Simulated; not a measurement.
## F started on a N site in β-Si3N4, 42 atoms, charge +2 (first site at 0.333, 0.667, 0.417 in fractions of the cell)

All numbers come from an electronic-structure code (PAW, plane waves, no spin–orbit coupling) at the single k point (¼, ¼, ¼) without its symmetry partners. The atoms were relaxed with PBEsol in a fixed cell; other functionals are single points on those atoms unless said otherwise. The valence top and gap of the host come from its small cell on a dense mesh, with the band extrema sought between the mesh points, lined up by the mean potential, PBEsol gap 4.19 eV, HSE06 gap 5.76 eV. The charge correction uses an assumed dielectric constant of 8.

Cell: a = 7.625 Å, b = 7.625 Å, c = 8.731 Å, α = 90.00°, β = 90.00°, γ = 120.00°.

Nearest atoms after relaxation, from the placed atom (for vacancies from the middle of the vacant sites): Si at 1.87 Å, Si at 1.87 Å, Si at 2.40 Å, N at 2.66 Å, N at 2.77 Å, N at 2.77 Å, N at 2.79 Å, N at 2.82 Å.

Chemical potentials μ are those of reference phases of the elements at zero temperature by the same functional (the usual solids, diamond for C, grey Sn, and the molecules H2, N2, O2, F2, Cl2, Br2 and S8).

```csv
functional,E(defect) − E(host) − Σ nμ + q·E_VBM (eV),monopole (eV),alignment (eV),formation energy at E_F = VBM (eV),moment (μB),"wall time, shared host"
PBEsol,-2.35,1.33,-0.01,-1.03,0 (no spin),42 s on NVIDIA H100 (relaxation)
```

(1) Estimate the formation energy and moment that HSE06 gives on these atoms.

HSE06 one-electron levels near the gap (the ten most localised at most), from the host's valence top, not corrected for the charge's images:

```tsv
level (eV)	spin	filling	atoms sharing it	element of the atom with most weight
5.06	both	0.00	8.6	Si
5.72	both	0.00	11.8	Si
```

All elements are taken at their own reference at once; growth conditions shift these energies, within the limits that competing phases set.

One k point and a cell of this size can leave errors of several tenths of an eV in such numbers.

Answers

(1) -2.75 eV at E_F = VBM (-4.13 eV before the monopole term 1.33 eV and the alignment 0.05 eV), moment 0 (no spin).
